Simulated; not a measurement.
B2AsN as one 8-atom ordering (Cm) on the zincblende lattice, relaxed with r2SCAN. Space group Cm (No. 8), monoclinic; conventional cell a = 9.782 Å, b = 3.002 Å, c = 5.226 Å, β = 100.1°, 9.44 Å³ an atom. N is surrounded by 4 B at 1.59–1.74 Å; As is surrounded by 4 B at 1.99–2.06 Å; N is surrounded by 4 B at 1.56–1.77 Å; B is surrounded by 2 N at 1.74 Å and 2 As at 2.00–2.06 Å; B is surrounded by 2 N at 1.65–1.66 Å and 2 As at 1.99 Å; B is surrounded by 3 N at 1.59–1.77 Å and 1 As at 2.06 Å; B is surrounded by 1 N at 1.56 Å and 3 As at 1.99–2.00 Å.

```
N As B
1.0
     4.89114   -1.50116   -0.01394
     4.89114    1.50116   -0.01394
    -0.90373    0.00000    5.14698
N As B
2 2 4
Direct
  0.00593 0.00593 0.03207
  0.74403 0.74403 0.23078
  0.49669 0.49669 0.49705
  0.25495 0.25495 0.75199
  0.46019 0.46019 0.87263
  0.91496 0.91496 0.27232
  0.17156 0.17156 0.08740
  0.70169 0.70169 0.50576
```

4 runs of the program on this cell differ in the functional (and in the settings that go with it). Levels are in eV from each run's valence top; v1 is the last filled band, c1 the first empty one.

Run A, mean stress +2.5 GPa (compression positive):
```tsv
point	v5	v3	v1	c1	c2	c3
Γ	-3.59	-1.89	0.00	1.45	1.60	3.62
C	-6.71	-4.87	-2.73	2.22	2.86	3.58
Y₂	-3.22	-2.17	-0.22	0.16	1.23	2.28
M₂	-5.20	-3.05	-0.21	1.02	2.27	3.53
D	-5.14	-3.89	-2.67	1.21	1.38	2.77
A	-5.28	-2.15	-1.02	1.68	2.11	3.50
```

Run B, mean stress -2.6 GPa (compression positive):
```tsv
point	v5	v3	v1	c1	c2	c3
Γ	-3.97	-2.10	0.00	3.07	3.19	5.37
C	-7.43	-5.37	-2.98	3.75	4.43	5.27
Y₂	-3.59	-2.37	-0.23	1.61	2.76	3.80
M₂	-5.74	-3.33	-0.23	2.56	3.98	5.22
D	-5.68	-4.28	-2.90	2.71	2.84	4.35
A	-5.81	-2.34	-1.10	3.25	3.79	5.09
```

Run C, mean stress 0.0 GPa (compression positive):
```tsv
point	v5	v3	v1	c1	c2	c3
Γ	-3.79	-2.00	0.00	1.67	1.84	3.93
C	-7.02	-5.12	-2.89	2.49	3.16	3.93
Y₂	-3.39	-2.30	-0.24	0.36	1.42	2.54
M₂	-5.45	-3.24	-0.22	1.28	2.58	3.85
D	-5.41	-4.11	-2.82	1.47	1.63	3.05
A	-5.56	-2.26	-1.07	1.97	2.41	3.80
```

Run D, mean stress -2.6 GPa (compression positive):
```tsv
point	v5	v3	v1	c1	c2	c3
Γ	-3.94	-2.09	0.00	2.36	2.48	4.66
C	-7.37	-5.32	-2.95	3.04	3.72	4.55
Y₂	-3.55	-2.35	-0.22	0.91	2.06	3.10
M₂	-5.70	-3.29	-0.21	1.85	3.26	4.50
D	-5.64	-4.24	-2.87	2.01	2.14	3.64
A	-5.75	-2.31	-1.08	2.55	3.07	4.38
```

Question: Match the runs to PBE, r2SCAN, HSE06, PBE0.

Answer: A is PBE, B is PBE0, C is r2SCAN, D is HSE06. In order of the gap: PBE 0.16, r2SCAN 0.36, HSE06 0.91, PBE0 1.61 eV. The stress vanishes for r2SCAN, which relaxed the cell.

Simulation only: spin-unpolarised, and no claim that this is the phase found in nature.

Spin-orbit coupling is left out.

The program warns that its thresholds are loose for a hybrid's stress.

The meshes of the hybrids are coarse, so their gaps aren't converged to the digits shown.

Wall times with 8 atoms in the input: PBE band structure, 8.9 s; r2SCAN single point, 15 s; r2SCAN relaxation, 34 s; PBE relaxation, 56 s; HSE06 single point, 2.4 min; PBE0 single point, 2.4 min. They ran on 4 threads of Arm Neoverse V2. Launch command: `dft run input.yaml --threads 4 --pin off --max-ram 6451MiB --backend cpu --events-out ev --progress --plain --runs-dir out`. This isn't a like-for-like benchmark. The hosts were shared with other jobs. The program was a development build.
